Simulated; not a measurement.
Cu Kα1 powder pattern (kinematic, no thermal factors).
2θ (°) (relative intensity): 13.12 (8), 23.32 (42), 26.41 (39), 26.85 (41), 35.52 (72), 40.08 (23), 40.98 (100), 43.21 (3), 46.88 (6), 47.69 (6), 49.42 (43), 49.68 (7), 54.37 (3), 55.33 (19), 58.66 (43), 64.00 (3), 64.66 (5), 66.30 (5), 69.65 (4), 70.28 (8), 71.11 (17), 74.57 (10), 74.65 (16), 78.86 (3), 80.78 (10), 84.11 (13), 88.29 (13), 88.80 (6), 88.88 (10)

The pattern is computed from a structure relaxed with DFT PBE, scalar-relativistic, plane waves, PAW. No spin polarisation. Its elements are Ca, Ga.

Task: Give the structure.

Result: CaGa4.
Space group P6/mmm (No. 191). a = 4.401 Å, b = 4.401 Å, c = 6.744 Å, α = 90.00°, β = 90.00°, γ = 120.00°
```csv
atom,site,symmetry,x,y,z
Ca,1b,6/mmm,0.0000,0.0000,0.5000
Ga,4h,3m.,0.3333,0.6667,0.7968
```

A pattern alone doesn't exclude other cells with like lines; this is the one computed.

The structure comes from a generated guess; another structure or a mixture of phases may lie lower.

Wall time of the runs with 5 atoms in the input, where recorded: PBE cell relaxation, 86 s; PBE single point, 93 s. They ran on one thread of Arm Neoverse V1. This isn't a like-for-like benchmark. The hosts were shared with other jobs. The program was a development build.
